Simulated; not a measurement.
All numbers below come from DFT PBE, scalar-relativistic, plane waves, PAW. Settings: cutoff 420 eV, Γ-centred meshes spaced at most about 0.3 Å⁻¹, and about 0.25 Å⁻¹ or finer for metals (2π included), Gaussian smearing. Spin is collinear in cells that carry moments; the others ran without spin or lost their moments.

Each guess is relaxed in cell and atoms at zero pressure, on a coarse mesh first where it starts far from rest and then on a converged one. The steps can't lower the symmetry of the start, but it can rise. Energies are static (0 K, no zero-point motion).

Two unrelaxed guesses for TiSn5:

A.

```xyz
6
Lattice="3.1831 1.8378 4.7775 -3.1831 1.8378 4.7775 0.0000 -3.6756 4.7775" Properties=species:S:1:pos:R:3 pbc="T T T"
Ti    0.0000    0.0000    0.0000
Sn    0.0000    0.0000   10.7674
Sn    0.0000    0.0000    3.5651
Sn    0.0000    0.0000   12.6496
Sn    0.0000    0.0000    1.6829
Sn    0.0000    0.0000    7.1662
```

B.

```xyz
6
Lattice="6.0790 0.0000 0.0000 0.0000 6.0790 0.0000 0.0000 0.0000 8.2549" Properties=species:S:1:pos:R:3 pbc="T T T"
Ti    3.0395    3.0395    0.0000
Sn    3.0395    0.0000    0.0000
Sn    0.0000    3.0395    0.0000
Sn    3.0395    3.0395    1.4039
Sn    3.0395    3.0395    6.8510
Sn    3.0395    3.0395    4.1274
```

Problem. Which guess leads to the lower structure, and by how much?

Solution. A ends lower, by 0.37 eV/atom. A: R-3m at 27.9 Å³/atom → R-3m at 26.4 Å³/atom; B: P4/mmm at 50.8 Å³/atom → P4/mmm at 49.3 Å³/atom. Counting all near atoms (those within 1.25 times the shortest distance at each site; a plus sign parts nearer from farther groups), the end of A has Ti 2+6, Sn 8 and the end of B has Ti 6, Sn 2. End of A. Conventional cell: a = 5.519 Å, c = 18.002 Å. Ti is surrounded by 2 Sn at 2.85 Å and 6 Sn at 3.19 Å; around Sn on a site of symmetry 3m lie 5 Sn at 3.03–3.20 Å and 3 Ti at 3.19 Å; Sn on a second site of symmetry 3m has 1 Ti at 2.85 Å and 7 Sn at 3.03–3.20 Å; 1 more site not described. End of B. Conventional cell: a = 5.301 Å, c = 10.521 Å. Ti is surrounded by 6 Sn at 2.57–2.65 Å; Sn on a site of symmetry mmm has 2 Ti at 2.65 Å; Sn on a site of symmetry 4mm has 1 Ti at 2.57 Å and 1 Sn at 2.69 Å; 1 more site not described.

Ends held by symmetry can be saddle points. Even the lowest of the cells shown lies +0.18 eV/atom against the elements. Another magnetic order may lie lower. Some types were kept out of the candidates beforehand, so the set may lack a known form.
